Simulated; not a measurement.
## Run, YbGePt

Input file of the program:

```yaml
crystal:
  lattice:
    - [6.277873, 0.0, 0.0]
    - [0.0, 6.277873, 0.0]
    - [0.0, 0.0, 6.277873]
  atoms:
    - { symbol: Pt, position: [0.41819, 0.41819, 0.41819] }
    - { symbol: Pt, position: [0.08181, 0.58181, 0.91819] }
    - { symbol: Pt, position: [0.91819, 0.08181, 0.58181] }
    - { symbol: Pt, position: [0.58181, 0.91819, 0.08181] }
    - { symbol: Yb, position: [0.13207, 0.13207, 0.13207] }
    - { symbol: Yb, position: [0.36793, 0.86793, 0.63207] }
    - { symbol: Yb, position: [0.63207, 0.36793, 0.86793] }
    - { symbol: Yb, position: [0.86793, 0.63207, 0.36793] }
    - { symbol: Ge, position: [0.83351, 0.83351, 0.83351] }
    - { symbol: Ge, position: [0.66649, 0.16649, 0.33351] }
    - { symbol: Ge, position: [0.33351, 0.66649, 0.16649] }
    - { symbol: Ge, position: [0.16649, 0.33351, 0.66649] }
kpoints:
  mp_grid: { grid: [3, 3, 3], shift: [0.0, 0.0, 0.0] }
  band_path:
    path:
      - [0.0, 0.0, 0.0]
      - [0.0, 0.5, 0.0]
      - [0.5, 0.5, 0.0]
      - [0.0, 0.0, 0.0]
      - [0.5, 0.5, 0.5]
      - [0.0, 0.5, 0.0]
    npoints: 10
magnetization:
  spin_polarized: false
scf:
  occupations: { method: gaussian, width: 0.1324 }
  lower_state_search: "off"
  max_iter: 200
hamiltonian:
  pseudopotentials: { kind: paw }
  xc: revpbe
basis:
  ecutwfc: 420
  fft_grid_basis: typed
output:
  forces: true
  stress: true
  eigenvalues: true
  bader: true
  populations: true
  elf: true
  write_potential: true
  volumetric_format: npy
  dos:
    e_range: [-12, 8]
    de: 0.05
    projected: { site_lists: { Ge: [Ge], Pt: [Pt], Yb: [Yb] } }
checkpoint:
  read: saved_state
```

The saved state is an earlier solution for the same cell, perhaps on another mesh. 

Parts of the output:

```
Yb: projections on atomic orbitals take those of the free atom [Kr 4d10] 4f14 5s2 5p6 5d0 6s2, of charge +0.00 (hamiltonian.pseudopotentials.projection_atoms); the dataset's partial waves leave at most 1.5e-4 of an orbital's norm unspanned inside its sphere
Pseudopotentials: kind: paw
Pseudopotential: Pt, paw, valence charge 18, recommended cutoff 420 eV (normal), Pt.paw
Pseudopotential: Yb, paw, valence charge 24, recommended cutoff 420 eV (normal), Yb.paw
Pseudopotential: Ge, paw, valence charge 14, recommended cutoff 420 eV (normal), Ge.paw
Functional definition: revPBE
  exchange = pbe_x(kappa = kappa, mu = beta*pi^2/3)
  correlation = pbe_c(beta = beta)
Crystal: 12 atoms, lattice volume = 247.422 Å³
Basis set: ecut = 420 eV, 4945 PW (Γ), exchange–correlation on 90×90×90 points (8 copies of the dense FFT grid, shifted against one another)
Bands: 135, of which v1, the nominal top of the filled ones, is band 112 counted from 1 (111 counted from 0)
Symmetry: 12 space group operations
Space group: P213 (ITA 198), of the structure as read, at distance tolerance 6.3e-5 Å
k-points: 4 of 27 (time reversal used)
Initial density: read from a saved state, or passed on in memory by an earlier SCF of this step, an earlier step, the calling program or the single point that the run made first
Functional: x = revpbe(κ = 1.245, μ = 0.2195), c = pbe(β = 0.0667)
Free energy (F): -122550.6320 eV
Harris-Foulkes:  -122550.6320 eV  (|F-HF|=5.41e-8)
Internal energy: -122550.5543 eV  (E = F + TS)
E sigma→0 (E₀):  -122550.5931 eV
Entropy (-TS):   -0.0777 eV (-6.476 meV/atom)
Fermi energy:    15.5893 eV
--- Per-component energies (eV) ---
  E_band       = -856.0107
  E_kinetic    = 4451.6695
  E_local      = -38979.5303  (includes V_loc(G=0)·N_el)
  E_nonlocal   = 4659.6558
  E_hartree    = 16625.7631
  E_xc         = -2023.7979
  E_vxc        = -2308.0244  (∫ρ·V_xc dr)
  E_paw        = -75399.6229  (= ΣΔE_a)
  E_vpaw       = -1931.3012  (= ΣTr[D̂ρ^β])
  E_aug_tail   = 0.0021  (compensation charges beyond the density's cutoff)
  E_ewald      = -31883.6493
  E_core_change = -1.0443  (= ΣΔE_core)
  E_smearing   = -0.0777  (= −TS)
--- Stress (GPa, compression-positive) ---
       14.8036       0.0000       0.0000
        0.0000      14.8036       0.0000
        0.0000       0.0000      14.8036
  P = ⅓ Tr σ = 14.8036 GPa (148.036 kbar)
```

Total energies depend on the potentials used, so only differences within one code and one set of settings carry meaning.

Origin: a known structure type with other elements, at an estimated volume, so it need not be a known compound. Caveats: no spin polarisation, so a magnetic state may lie lower; the k mesh is coarse if the cell is a metal; forces of this functional can be a tenth off on these datasets; f levels without a U or exact exchange are poorly placed.

Cost: the run behind this (12 atoms in its input) needed 2.3 min (wall time) on 2 threads (processor not recorded). The program was a development build.
